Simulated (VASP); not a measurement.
The system is GeP3.

```xyz
8
Lattice="3.5699 2.0611 3.3520 -3.5699 2.0611 3.3520 0.0000 -4.1222 3.3520" Properties=species:S:1:pos:R:3 pbc="T T T"
Ge    0.0000    0.0000    7.6430
Ge    0.0000    0.0000    2.4130
P     0.0000   -1.9551    4.5050
P    -1.6932   -0.9775    5.5510
P     1.6932    0.9775    4.5050
P     0.0000    1.9551    5.5510
P     1.6932   -0.9775    5.5510
P    -1.6932    0.9775    4.5050
```

The cell was built by a generator and needn't be a form met in nature.

* Program: VASP 6.6.1
* Task: relaxation of cell and atoms
* Functional: PBE
* Potentials or basis: VASP PAW PBE potentials, release 64 (Ge_d, P)
* Cutoff: 520 eV
* k mesh: 6 × 6 × 6
* Occupations: gaussian, width 0.1 eV
* Spin: no spin polarisation

At the start: pressure -0.1 GPa; volume 18.50 Å³/atom.

Question: How do energy, volume and symmetry change on relaxing?

Answer: Over 15 steps the energy falls by 2.2 meV/atom and the volume is 18.43 Å³/atom (-0.4 %); space group R-3m (No. 166, to 0.05 Å).

Step by step:
| step | energy change (eV) | largest force (eV/Å) | pressure (GPa) | volume (Å³) |
| --- | --- | --- | --- | --- |
| 1 | 0.0000 | 0.2320 | -0.05 | 147.98 |
| 2 | -0.0122 | 0.0856 | -0.44 | 147.85 |
| 3 | -0.0127 | 0.1030 | -0.54 | 147.82 |
| 4 | -0.0155 | 0.0593 | 0.25 | 146.37 |
| 5 | -0.0156 | 0.0683 | 0.13 | 146.60 |
| 6 | -0.0164 | 0.0335 | 0.08 | 146.71 |
| 7 | -0.0165 | 0.0142 | 0.04 | 146.78 |
| 8 | -0.0165 | 0.0161 | 0.05 | 146.79 |
| 9 | -0.0168 | 0.0138 | 0.03 | 146.97 |
| 10 | -0.0172 | 0.0166 | -0.04 | 147.50 |
| 11 | -0.0172 | 0.0177 | -0.10 | 147.57 |
| 12 | -0.0172 | 0.0169 | -0.02 | 147.52 |
| 13 | -0.0172 | 0.0172 | -0.10 | 147.55 |
| 14 | -0.0168 | 0.0385 | 0.24 | 147.08 |
| 15 | -0.0172 | 0.0056 | 0.03 | 147.43 |

Final structure:
```
Ge P
1.0
     3.54283    2.04545    3.39063
    -3.54283    2.04545    3.39063
     0.00000   -4.09091    3.39063
Ge P
2 6
Cartesian
  0.0000 0.0000 7.7507
  0.0000 0.0000 2.4212
  0.0000 -1.9517 4.5473
  -1.6902 -0.9758 5.6246
  1.6902 0.9758 4.5473
  0.0000 1.9517 5.6246
  1.6902 -0.9758 5.6246
  -1.6902 0.9758 4.5473
```

The PBE cell relaxation behind this (8 atoms in its input) needed 2.5 min of wall time on 8 MPI ranks of Intel Xeon 6975P-C (Granite Rapids). Command: `mpirun -np 8 vasp_std > vasp.out`. The host was shared, so the time is rough.
